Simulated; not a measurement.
## Band structure of LiBr

```
Li Br
1.0
     4.19198    0.00000    0.00000
    -2.09599    3.63036    0.00000
     0.00000    0.00000    6.74397
Li Br
2 2
Direct
  0.33333 0.66667 0.99825
  0.66667 0.33333 0.49825
  0.33333 0.66667 0.37775
  0.66667 0.33333 0.87775
```

Atom numbers follow the list: Li1, Li2, Br3, Br4.

The structure comes from a relaxation in the same program, started in the wurtzite type, and has space group P6_3mc. Whether it is a known phase or the ground state wasn't checked.

Level of theory: DFT, PBE, all-electron LAPW, scalar-relativistic.

Numerical set-up: a Γ-centred 10×10×5 k mesh, Fermi–Dirac smearing of 0.05 eV, basis error target 0.5 meV/atom, no spin polarisation.

Points in fractions of the reciprocal vectors of this cell: Γ (0, 0, 0), M (0.5, 0, 0), K (0.333, 0.333, 0), A (0, 0, 0.5), L (0.5, 0, 0.5), H (0.333, 0.333, 0.5). The path joins them by straight lines in the order Γ–M–K–Γ–A–L–H–A–L; legs that retrace an earlier one aren't tabulated. Energies are in eV from the top of the valence band.

Q: List the levels at Γ between -8 and 6 eV.

A: -2.06, -0.39 (×2), -0.06 (×2), 0.00, 4.91.

Q: List the levels at L between -8 and 6 eV.

A: -1.87 (×2), -0.65 (×2), -0.60 (×2).

Q: List the levels at K between -8 and 6 eV.

A: -1.75, -1.25 (×2), -0.98, -0.86 (×2).

Q: What is the band gap?

A: 4.91 eV, direct at Γ.

Cost: the run behind this (4 atoms in its input) took 69 s on one thread (processor not recorded). The program was a development build.
